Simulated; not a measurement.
An input:

```yaml
crystal:
  lattice:
    - [-2.6447158335, 2.6447158335, 1.4440148451]
    - [2.6447158335, -2.6447158335, 1.4440148451]
    - [2.6447158335, 2.6447158335, -1.4440148451]
  atoms:
    - { symbol: Ge, position: [0.0, 0.0, 0.0] }
    - { symbol: Ge, position: [0.75, 0.25, 0.5] }
hamiltonian:
  xc: pbe
  pseudopotentials:
    kind: paw
    paw:
      Ge: "pseudopotentials/Ge.paw"
basis:
  ecutwfc: 420
  fft_grid_basis: typed
kpoints:
  mp_grid: { grid: [12, 12, 9], shift: [0, 0, 0] }
magnetization:
  spin_polarized: false
scf:
  occupations: { method: fermi_dirac, width: 0.1 }
relax:
  max_steps: 60
  f_tol: 0.01
  cell: {}
output:
  write_density: true
  write_potential: true
  elf: true
  volumetric_format: npy
```

and its output:

```
Warning: crystal.symmetry: narrowed to the stabiliser of the k-point mesh — unitary ops 16 → 4; excluded 12 operations that carry a point of the 12×12×9 mesh (shift [0, 0, 0]) off the mesh (the run samples exactly the mesh kpoints.mp_grid names, as under crystal.symmetry.detect: false, and its converged state has the mesh's symmetry, not the crystal's; ε∞, the Born charges and the force constants of a linear response (`dielectric:` by the response, `phonons.method: dfpt`) are averaged over those of the crystal's operations that the state keeps within a tolerance, where `mesh_tensors`, `unaveraged_element` or `gamma_mean_max_change_ev_ang2` stands beside them; a row that `dielectric.field_direction` solves alone is averaged likewise, with nothing beside; a Γ-centred mesh of equal divisions is mapped onto itself by every operation and keeps the whole group, as does a half-shifted one under kpoints.further_shifts: images)
Engine: dft, x86_64-unknown-linux-gnu
Pseudopotentials: kind: paw
Pseudopotential: Ge, paw, valence charge 14, recommended cutoff 420 eV (normal) 
Functional definition: PBE
  parameter kappa = 0.804
  parameter beta = 0.06672455060314922
  exchange = pbe_x(kappa = kappa, mu = beta*pi^2/3)
  correlation = pbe_c(beta = beta)
Crystal: 2 atoms, lattice volume = 40.401 Å³
Basis set: ecut = 420 eV, 789 PW (Γ), exchange–correlation on 54×54×54 points (8 copies of the dense FFT grid, shifted against one another)
Bands: 18, of which v1, the nominal top of the filled ones, is band 14 counted from 1 (13 counted from 0)
Symmetry: 4 space group operations
k-points: 355 of 1296
Non-local potential: Ge, projectors of the file, l = 0: 2, l = 1: 2, l = 2: 3, l = 3: 1
PAW form: soft (Blöchl's): semilocal exchange-correlation on the pseudo side does not see the compensation charge
PAW one-centre angular grid: Ge, 590 points (default); XC on 64 Gauss nodes
Initial density: superposition of atomic densities (neutral atoms: chi_scale 0, normalization atom), corrected by the library's trained network
Initial wavefunctions: pseudopotential atomic-orbital guess
Functional: x = pbe(κ = 0.804, μ = 0.2195149727645171), c = pbe(β = 0.06672455060314922)
SCF iter   1: F=—  HF=-8589.506320 eV  |F-HF|=—  |Δ(HF+E_count)|=         —  Δρ=1.31e-3  dr2=4.47e-4  ethr=1.77e-3  ⟨swp⟩=5.0  Hψ=26121  notcnv=0
SCF iter   2: F=—  HF=-8589.505964 eV  |F-HF|=—  |Δ(HF+E_count)|=   3.55e-4  Δρ=8.09e-4  dr2=1.83e-4  ethr=1.60e-6  ⟨swp⟩=2.0  Hψ=14080  notcnv=0
SCF iter   3: F=—  HF=-8589.506057 eV  |F-HF|=—  |Δ(HF+E_count)|=   9.26e-5  Δρ=3.65e-4  dr2=3.26e-5  ethr=6.55e-7  ⟨swp⟩=2.0  Hψ=11369  notcnv=0
SCF iter   4: F=—  HF=-8589.506039 eV  |F-HF|=—  |Δ(HF+E_count)|=   1.85e-5  Δρ=1.36e-4  dr2=3.50e-6  ethr=1.17e-7  ⟨swp⟩=2.0  Hψ=11368  notcnv=0
SCF iter   5: F=—  HF=-8589.506034 eV  |F-HF|=—  |Δ(HF+E_count)|=   4.66e-6  Δρ=3.19e-5  dr2=3.10e-7  ethr=1.25e-8  ⟨swp⟩=2.0  Hψ=11330  notcnv=0
SCF iter   6: F=-8589.506034 eV  HF=-8589.506034 eV  |F-HF|=2.16e-9  |Δ(HF+E_count)|=   1.51e-7  Δρ=4.42e-6  dr2=6.64e-9  ethr=3.57e-10  ⟨swp⟩=7.0  Hψ=32920  notcnv=0
SCF 1 converged in 6 iterations: F = -8589.506034 eV  dr2 = 6.64e-9
relax step   1: F+E_penalty+E_count = -8589.50603405 eV  Δ(F+E_penalty+E_count) = +0.000e0 eV  max|allowed force component| = 6.215e-3 eV/Å  Δτ_max = 0.0000 Å  P = -2.789 GPa  Ω = 40.401 Å³  (6 SCF iters, dr2 threshold 1.00e-7 eV, accepted)
Crystal: 2 atoms, lattice volume = 37.939 Å³
...
SCF iter   5: F=—  HF=-8589.523243 eV  |F-HF|=—  |Δ(HF+E_count)|=  6.58e-10  Δρ=2.83e-7  dr2=2.96e-11  ethr=2.74e-12  ⟨swp⟩=2.0  Hψ=11371  notcnv=0
SCF iter   6: F=-8589.523243 eV  HF=-8589.523243 eV  |F-HF|=0.00e0  |Δ(HF+E_count)|=  3.64e-12  Δρ=5.76e-8  dr2=1.43e-12  ethr=1.00e-12  ⟨swp⟩=5.0  Hψ=24221  notcnv=0
SCF 5 converged in 6 iterations: F = -8589.523243 eV  dr2 = 1.43e-12
relax step   5: F+E_penalty+E_count = -8589.52324261 eV  Δ(F+E_penalty+E_count) = +3.476e-4 eV  max|allowed force component| = 7.860e-4 eV/Å  Δτ_max = 0.0000 Å  P = -0.006 GPa  Ω = 38.622 Å³  stress off target by 3.32e-2 GPa  SCF on the basis re-selected at this cell (its energy is not comparable with the rows above)  (6 SCF iters)
basis re-selected at this cell: Δ(F+E_penalty+E_count) = +3.476e-4 eV, ΔP = +0.002 GPa vs the last step (what re-selecting the basis moved, of the pressure what is left beyond the Pulay correction that the steps carried, after the strain that the cell walked since its last selection, with what the two solves' SCF thresholds leave and, on support functions, any second-order correction that the steps lacked; it is no measure of the basis error at this ecutwfc). This SCF's stress stands 3.32e-2 GPa from its target on what of the cell is left free (relax.cell.stress_tol is 5.00e-2 GPa) and its largest allowed force component is 7.86e-4 eV/Å (relax.f_tol is 1.00e-2 eV/Å): within both
SCF converged after 6 iterations
Free energy (F): -8589.523243 eV
Harris-Foulkes:  -8589.523243 eV  (|F-HF|=0.00e0)
Internal energy: -8589.497620 eV  (E = F + TS)
E sigma→0 (E₀):  -8589.510431 eV
Entropy (-TS):   -0.025622 eV (-12.811 meV/atom)
Fermi energy:    10.571268 eV
--- Per-component energies (eV) ---
  E_band       = -238.021634
  E_kinetic    = 220.858730
  E_local      = -4354.846816  (includes V_loc(G=0)·N_el)
  E_nonlocal   = 832.523353
  E_hartree    = 1904.830926
  E_xc         = -150.984916
  E_vxc        = -128.894425  (∫ρ·V_xc dr)
  E_paw        = -4035.129224  (= ΣΔE_a)
  E_vpaw       = -617.325038  (= ΣTr[D̂ρ^β])
  E_aug_tail   = 0.000679  (compensation charges beyond the density's cutoff)
  E_ewald      = -3006.750352
  E_smearing   = -0.025622  (= −TS)
  E_closure    = -0.000000  (closes the sum)
  Σ components = -8589.523243   (vs F -8589.523243, Δ=0.00e0)
--- Forces (eV/Å), atoms counted from 1 ---
  atom   1  Ge     0.00078603    -0.00078603    -0.00000000
  atom   2  Ge    -0.00078603     0.00078603     0.00000000
  max |Σ_I F_I| component: 0.00e0 eV/Å
--- Stress (GPa, compression-positive) ---
       -0.023674      -0.009421       0.001387
       -0.009421      -0.023674       0.001387
        0.001387       0.001387       0.029098
  P = ⅓ Tr σ = -0.0061 GPa (-0.061 kbar)
--- Band table (eV; the first three rows and the last of 355) ---
  k-point 0: bands = ["-14.1493", "-14.1049", "-14.0803", "-14.0746", "-13.9916", "-13.9906", "-13.9852", "-13.9841", "-13.9231", "-13.8613", "-2.3934", "6.5178", "8.3484", "8.4482", "13.9867", "17.9854", "18.0196", "18.1513"]
  k-point 1: bands = ["-14.1435", "-14.1063", "-14.0788", "-14.0749", "-13.9932", "-13.9881", "-13.9834", "-13.9816", "-13.9267", "-13.8675", "-2.2609", "5.4802", "8.5924", "9.1091", "14.6425", "16.6878", "17.3566", "18.2205"]
  k-point 2: bands = ["-14.1268", "-14.1092", "-14.0881", "-14.0601", "-14.0018", "-13.9801", "-13.9796", "-13.9746", "-13.9370", "-13.8842", "-1.8639", "3.8508", "9.0225", "10.0788", "15.0076", "15.9810", "16.4336", "17.9585"]
  k-point 354: bands = ["-14.1114", "-14.1113", "-14.0036", "-14.0033", "-13.9884", "-13.9883", "-13.9839", "-13.9837", "-13.9799", "-13.9797", "1.7892", "1.7931", "5.0897", "5.0935", "16.2733", "16.2824", "21.0344", "21.0374"]
--- Relaxed structure (4 steps of the walk, 4 accepted, 1 SCFs on fresh bases) ---
  F+E_penalty+E_count = -8589.52324261 eV   max|allowed force component| = 7.860e-4 eV/Å   (the final SCF, on the basis selected at the relaxed cell)
  cell:  # Å, volume = 38.6224 Å³
    - [-2.589596940160246, 2.59251639138584, 1.4299762707090178]
    - [2.59251639138584, -2.589596940160246, 1.4299762707090178]
    - [2.6045385251167463, 2.6045385251167463, -1.4246292904423945]
  atoms:
    - { symbol: Ge, position: [-7.984363842872791e-5, 7.98436384287279e-5, -1.3552547893239773e-20] }
    - { symbol: Ge, position: [0.7500798436384288, 0.24992015636157128, 0.5000000000000002] }
```

Launched by

```sh
dft run input.yaml --threads 1 --pin off --max-ram 3584MiB --backend cpu --events-out ev --progress --plain --runs-dir out
```

On 1 thread of Intel(R) Xeon(R) Platinum 8259CL CPU @ 2.50GHz (Skylake/Cascade Lake) (shared host) this took about 98 s of wall time and 91 s of CPU time.
